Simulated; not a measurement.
All numbers below come from an electronic-structure code, DFT PBE, scalar-relativistic, plane waves, PAW. All cells share a 420 eV cutoff and Γ-centred k meshes spaced at most about 0.3 Å⁻¹ (about 0.25 or finer for metals, 2π included). No spin polarisation.

All energies are static (0 K, no zero-point motion).

Problem. Which of these relaxed structures of MgCd3Se4 is the lowest in energy?
A.

```
CELL_PARAMETERS angstrom
-2.84206 2.84206 5.70284
2.84206 -2.84206 5.70284
2.84206 2.84206 -5.70284
ATOMIC_POSITIONS crystal
Mg 0.00000 0.00000 0.00000
Cd 0.75000 0.25000 0.50000
Cd 0.25000 0.75000 0.50000
Cd 0.50000 0.50000 0.00000
Se 0.50000 0.00000 0.50000
Se 0.00000 0.50000 0.50000
Se 0.24337 0.24337 0.00000
Se 0.75663 0.75663 0.00000
```

B.

```
CELL_PARAMETERS angstrom
4.35386 0.00000 0.00000
0.00000 4.35386 0.00000
0.00000 0.00000 12.24092
ATOMIC_POSITIONS crystal
Mg 0.00000 0.00000 0.00000
Cd 0.50000 0.50000 0.24489
Cd 0.50000 0.50000 0.75511
Cd 0.00000 0.00000 0.50000
Se 0.50000 0.00000 0.37247
Se 0.00000 0.50000 0.11682
Se 0.00000 0.50000 0.62753
Se 0.50000 0.00000 0.88318
```

Solution. B. The other, A, lies 124 meV/atom higher. Forms: B P-4m2; A I4/mmm. Counting Se atoms around Cd and Mg (those within 1.25 times the shortest such distance or 1.15 times the sum of covalent radii, 1.27 where that leaves under three): B has Mg 4, Cd 4; A has Mg 6, Cd 6. Both come from invented guesses.

Cells relaxed within their symmetry can be saddle points. Some types were kept out of the candidates beforehand, so the set may lack a known form.
